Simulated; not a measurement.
B4Sb3As as one 8-atom ordering (P-43m) on the zincblende lattice was put through the program (plane waves). The cell was relaxed beforehand with r2SCAN.

The cell:
```xyz
8
Lattice="5.1363 0.0000 0.0000 0.0000 5.1363 0.0000 0.0000 0.0000 5.1363" Properties=species:S:1:pos:R:3 pbc="T T T"
As    0.0000    0.0000    0.0000
B     3.9058    3.9058    3.9058
Sb    2.5682    2.5682    0.0000
B     1.2305    1.2305    3.9058
Sb    2.5682    0.0000    2.5682
B     1.2305    3.9058    1.2305
Sb    0.0000    2.5682    2.5682
B     3.9058    1.2305    1.2305
```

Output, abridged:
```
Pseudopotential: As, paw, valence charge 15, recommended cutoff 500 eV
Pseudopotential: B, paw, valence charge 3, recommended cutoff 500 eV
Pseudopotential: Sb, paw, valence charge 15, recommended cutoff 500 eV
Crystal: 8 atoms, lattice volume = 135.507 Å³
Basis set: ecut = 500 eV, 3407 PW (Γ)
Bands: 44, of which v1, the nominal top of the filled ones, is band 36 counted from 1 (35 counted from 0)
Symmetry: 24 space group operations
k-points: 21 of 64 (irreducible under 4 space group operations, time reversal used)
SCF converged after 9 iterations
Free energy (F): -24986.150936 eV
Fermi energy:    10.645152 eV
--- Dielectric response (ions clamped): 3 representative field directions + reference, inside a basis on a mesh of 216 k-points ---
  ε∞ (high-frequency dielectric tensor):
       10.665359     0.000000     0.000000
        0.000000    10.665359     0.000000
        0.000000     0.000000    10.665359
  Born effective charges Z* (e; rows j = field, columns β = displacement):
    site 0:
         0.65530    0.00000    0.00000
         0.00000    0.65530    0.00000
         0.00000    0.00000    0.65530
    site 1:
        -1.01232    0.05118    0.05118
         0.05118   -1.01232    0.05118
         0.05118    0.05118   -1.01232
    site 2:
         1.05669    0.00000    0.00000
         0.00000    1.05669    0.00000
         0.00000    0.00000    1.28061
    site 3:
        -1.01232    0.05118   -0.05118
         0.05118   -1.01232   -0.05118
        -0.05118   -0.05118   -1.01232
    site 4:
         1.05669    0.00000    0.00000
         0.00000    1.28061    0.00000
         0.00000    0.00000    1.05669
    site 5:
        -1.01232   -0.05118    0.05118
        -0.05118   -1.01232   -0.05118
         0.05118   -0.05118   -1.01232
    site 6:
         1.28061    0.00000    0.00000
         0.00000    1.05669    0.00000
         0.00000    0.00000    1.05669
    site 7:
        -1.01232   -0.05118   -0.05118
        -0.05118   -1.01232    0.05118
        -0.05118    0.05118   -1.01232
  ε∞ is read to err by 4.8e-2, Z* by 2.3e-2 e
```

Problem. Write the input file that gave this output.

Solution.
```yaml
crystal:
  # lattice and atoms as above
kpoints:
  mp_grid: { grid: [4, 4, 4] }
hamiltonian:
  xc: r2scan
scf:
  occupations: { method: fixed }
dielectric: {}
```
The cutoff of 500 eV is the one that these potentials recommend for a meta-GGA. There is no exchange loop, so no exact exchange. A response with clamped ions alone is the dielectric block. The lines shown narrow the functional down without fixing it; this is the one that was run. Keys that aren't typed take their defaults; thresholds and the kind of smearing can't be read off these lines.

Command: `dft run input.yaml --threads 4 --pin off --max-ram 6451MiB --backend cpu --events-out ev --progress --plain --runs-dir out`. Wall time 25 s on 4 threads of AMD EPYC 9R45 96-Core Processor (Zen 5), with other jobs on the host; peak host memory 1.8 GiB.

(Calculated; spin-unpolarised; the phase may be known or hypothetical.)
